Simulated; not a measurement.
Zone-centre phonons of CsH at 0.8 GPa: input and output

Theory: DFT PBE, scalar-relativistic, plane waves, PAW.

Launched with:
```bash
dft run input.yaml --threads 1 --pin off --max-ram 1228MiB --backend cpu --events-out ev --progress --plain --runs-dir out
```

Input (bare energies are in eV):
```yaml
crystal:
  lattice:
    - [3.7824, 0.0, 0.0]
    - [0.0, 3.7824, 0.0]
    - [0.0, 0.0, 3.7824]
  atoms:
    - { symbol: Cs, position: [0.0, 0.0, 0.0] }
    - { symbol: H, position: [0.5, 0.5, 0.5] }
basis:
  ecutwfc: 420
kpoints:
  mp_grid: { grid: [6, 6, 6] }
hamiltonian:
  xc: pbe
scf:
  occupations: { method: fixed }
output:
  eigenvalues: true
phonons:
  method: dfpt
  dielectric: true
  rigid_motions: translations
  eigenvectors: true
```

Results section of the output:
```
--- Phonons (Γ-DFPT): 2 representative perturbations + reference, on 40 of 216 k-points (Σ response iterations 7) ---
  k mesh reduced under 8 symmetry operations, with k and −k counted as one. Each operation leaves every solved perturbation unchanged. A smaller set is not considered because the run solves the response ...
  ASR residual: 2.711e-4 → 0.000e0 eV/Å²; symmetrization residual: 2.865e-7 eV/Å²
  ASR residual per site (eV/Å²): 2.71e-4 5.19e-5
  Γ frequencies (cm⁻¹): 0.00 0.00 0.00 335.84 335.84 335.84
  ε∞ (high-frequency dielectric tensor):
        3.685210     0.000000     0.000000
        0.000000     3.685210    -0.000000
        0.000000    -0.000000     3.685210
  ε⁰ (static dielectric tensor: ions relaxed, cell fixed):
       14.737887     0.000000     0.000000
        0.000000    14.737887    -0.000000
        0.000000    -0.000000    14.737887
  ε⁰ − ε∞ (ionic part):
       11.052677    -0.000000     0.000000
       -0.000000    11.052677     0.000000
        0.000000     0.000000    11.052677
  softest optical mode at Γ: 335.84 cm⁻¹; the repairs (sum rule, projections) moved no ω² at Γ by more than (3.80 cm⁻¹)²
  Born effective charges Z* (e; rows j = field, columns β = displacement):
    site 0:
         1.17109   -0.00000    0.00000
        -0.00000    1.17109    0.00000
         0.00000    0.00000    1.17109
    site 1:
        -1.17109    0.00000    0.00000
         0.00000   -1.17109    0.00000
         0.00000    0.00000   -1.17109
  Z* charge neutrality: 7.299e-4 e pre-enforcement
  solved inside a basis spanned on kpoints, on 6×6×6 k-points, its susceptibility summed on 10×10×10: ε∞ is read to err by 9.0e-3, Z* by 9.9e-3 e (field_mesh: kpoints solves on kpoints); Z* is corrected for ...
  optical modes at Γ without the LO–TO term, one row a degenerate level:
      ω (cm⁻¹) modes IR ((D/Å)²/amu)
        335.84      3            94.8820
  optical modes at Γ + LO–TO along q̂ = [1.0000, 0.0000, 0.0000]:
      ω (cm⁻¹) modes IR ((D/Å)²/amu)
        335.84      2            63.2547
        671.60      1            31.6273
  optical modes at Γ + LO–TO along q̂ = [0.0000, 1.0000, 0.0000]:
      ω (cm⁻¹) modes IR ((D/Å)²/amu)
        335.84      2            63.2547
        671.60      1            31.6273
  optical modes at Γ + LO–TO along q̂ = [0.0000, 0.0000, 1.0000]:
      ω (cm⁻¹) modes IR ((D/Å)²/amu)
        335.84      2            63.2547
        671.60      1            31.6273
```

It took 25 s on 1 thread of Arm Neoverse N1, on a shared host, peak memory 0.45 GiB.

The cell is the ideal cubic caesium chloride prototype; this isn't the usual structure of the compound. Spin–orbit coupling is left out, which matters for heavy elements. The run warned that the force constants aren't converged on this k mesh, so the frequencies and all that is formed from them are rough.